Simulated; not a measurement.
## Two states of NaHf$_{2}$VF$_{11}$

```yaml
crystal:
  lattice:
    - [5.73812, 0.00000, 0.00000]
    - [1.61008, -5.53134, 0.00000]
    - [0.00000, 0.00000, 20.14125]
  atoms:
    - { symbol: F, position: [0.27822, 0.29504, 0.03073] }
    - { symbol: F, position: [0.82353, 0.83255, 0.09576] }
    - { symbol: Hf, position: [0.83693, 0.88790, 0.32147] }
    - { symbol: Hf, position: [0.65024, 0.64044, 0.14546] }
    - { symbol: V, position: [0.23776, 0.23239, 0.22718] }
    - { symbol: F, position: [0.73104, 0.77070, 0.23803] }
    - { symbol: F, position: [0.10888, 0.52603, 0.29823] }
    - { symbol: F, position: [0.94935, 0.40854, 0.16633] }
    - { symbol: F, position: [0.39624, 0.95224, 0.15952] }
    - { symbol: F, position: [0.52018, 0.12810, 0.29312] }
    - { symbol: F, position: [0.72492, 0.39342, 0.05802] }
    - { symbol: F, position: [0.41338, 0.73615, 0.06363] }
    - { symbol: Na, position: [0.04943, 0.07693, 0.05684] }
    - { symbol: F, position: [0.43784, 0.44967, 0.18332] }
    - { symbol: F, position: [0.04854, 0.06315, 0.28029] }
```

The numbers come from plane-wave PAW DFT: PBE, 420 eV, 3×3×1 Γ-centred k points, fermi-dirac occupations (width 0.1 eV). Nothing was relaxed.

State A: no moments (no spin polarisation). State B: F1 down, V5 up (collinear spin).

Task: Which state is lower, and how do they differ?

Result: State B is lower by 127.3 meV an atom at zero smearing; in free energy at this smearing B lies -111.2 meV an atom from A.

| state | free energy (meV/atom) | largest moment in a small sphere (μB) | net moment (μB/cell) | gap on mesh (eV) | pressure (GPa) | largest force (eV/Å) |
| --- | --- | --- | --- | --- | --- | --- |
| A | 111.2 | 0.00 | 0.00 | metal | 0.1 | 9.14 |
| B | 0.0 | 1.98 | 3.00 | 0.07 (under the smearing) | 0.4 | 8.65 |

Origin: a slab in vacuum, so it need not be a known compound. Caveats: the exchange-correlation potential is rough where the density is thin; semilocal functionals often miss the gap of such magnets; the k mesh is coarse if the cell is a metal; atoms or cell far from equilibrium; stress is the mean over slab and vacuum; odd electron count without spin polarisation, so a magnetic state may lie lower; correlation that this level lacks may open a gap in such a compound.

Time and hardware: of two timed runs behind this (inputs of 15 atoms), the shorter took 37 s of wall time and the longer 69 s, on 4 threads (processor not recorded). The program was a development build.
